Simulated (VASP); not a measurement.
# CsBi under changes of volume

One of the cells (43.369 Å³/atom); the others are scaled copies at fixed shape and fractional positions:

```
CELL_PARAMETERS angstrom
3.90048 0.00000 0.00000
-1.95024 3.37791 0.00000
0.00000 0.00000 6.58333
ATOMIC_POSITIONS crystal
Cs 0.00000 0.00000 0.50000
Bi 0.66667 0.33333 0.00000
```

The cell was built by a generator and needn't be a form met in nature.

| Property | Result |
| --- | --- |
| Program | VASP 6.6.1 |
| Functional | PBE |
| Potentials or basis | VASP PAW PBE potentials, release 64 (Cs_sv, Bi_d) |
| Cutoff | 520 eV |
| k mesh | 8 × 8 × 4 |
| Occupations | fermi-dirac, width 0.05 eV |
| Spin | no spin polarisation |

| volume (Å³/atom) | energy over the lowest point (meV/atom) | pressure (GPa) |
| --- | --- | --- |
| 39.968 | 9.55 | 1.3 |
| 40.818 | 3.68 | 0.8 |
| 41.669 | 0.31 | 0.4 |
| 43.369 | 0.00 | -0.4 |
| 44.220 | ? | ? |
| 45.070 | 6.76 | -1.0 |

Problem. What does the run at 44.220 Å³/atom give?

Solution. Energy over the lowest point 2.58 meV/atom; pressure -0.7 GPa.

Worked out: A Birch-Murnaghan fit of order 3 (a polynomial in V^(-2/3)) to the other rows has its minimum at 42.57 Å³/atom with B0 = V·E''(V) = 18.5 GPa and B' = 4.8 at fixed shape and positions, which overstates the stiffness. It gives 2.60 meV/atom at 44.220 Å³/atom, against the run's 2.58, and -dE/dV = -0.6 GPa, against -0.7.

Energies are extrapolated to zero smearing.

Time and hardware: 5 timed runs behind this (PBE equation of state; inputs of 2 atoms) took 33 to 46 s of wall time each (median 42 s), on one MPI rank of Intel Xeon 6975P-C (Granite Rapids). Launch command: `mpirun -np 1 vasp_std > vasp.out`. The hosts were shared with other jobs, which can slow a run.
